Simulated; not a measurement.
What DFT gives for GeTeI

```xyz
6
Lattice="7.4181 0.0000 0.0000 0.4009 5.8454 3.8526 -1.1545 -0.9953 3.8526" Properties=species:S:1:pos:R:3 pbc="T T T"
Ge    5.0803    2.3946    4.3696
Ge    1.5842    2.4555    3.3355
Te   -0.2604    0.5657    4.5229
Te    6.9249    4.2843    3.1822
I     4.5500    0.9542    1.6119
I     2.1145    3.8959    6.0932
```

Level: PBE, no spin polarisation; 420 eV; 3×3×5 (shifted by 0.5, 0.5, 0.5 steps) mesh; fermi-dirac occupations (width 0.0144 eV); the program, fixed geometry.

Question: What does the stress say?

Answer: The pressure is -1.2 GPa (compression positive), so with the atoms held at these fractions the cell would first shrink. The principal stresses -2.7, -2.1, 1.1 GPa differ, so its shape would change too.

Question: Which atom feels the largest force, and which way?

Answer: The largest is on Ge1 (and as large on other atoms): 0.45 eV/Å, components (0.43, 0.01, 0.13). It makes 44° with the line to a nearest neighbour, Te3 at 2.77 Å, pointing towards it.

Question: Is it stable against the elements?

Answer: 0.00 eV an atom against the elements' usual phases (free molecules for gases, crystals otherwise, with no correction for O₂ or N₂), too near zero to call. Relaxing would lower it.

Question: Is there a gap?

Answer: It is a metal, with about 6.1 states/eV a cell as the mean within 0.25 eV of the Fermi level, mostly Te p (41 %) and I p (39 %).

Question: Give the Bader charges.

Answer: Bader charges in e: Ge +0.49, Te -0.16, I -0.34. In the mean Ge gives up most and I takes most.

Question: What do density and ELF say about some of the short contacts?

Answer: Ge–Te at 2.77 Å: least valence density 0.37 e/Å³ and ELF 0.66 there. Ge–I at 3.16 Å: least valence density 0.18 e/Å³ and ELF 0.35 there. These are pseudo-fields; inside the PAW spheres they differ from the all-electron ones.

Origin: a known structure type with other elements, at an estimated volume, so it need not be a known compound. Caveats: the k mesh is coarse if the cell is a metal.

Run time: the run behind this (6 atoms in its input) took 60 s of wall time on one thread (processor not recorded). The program was a development build.
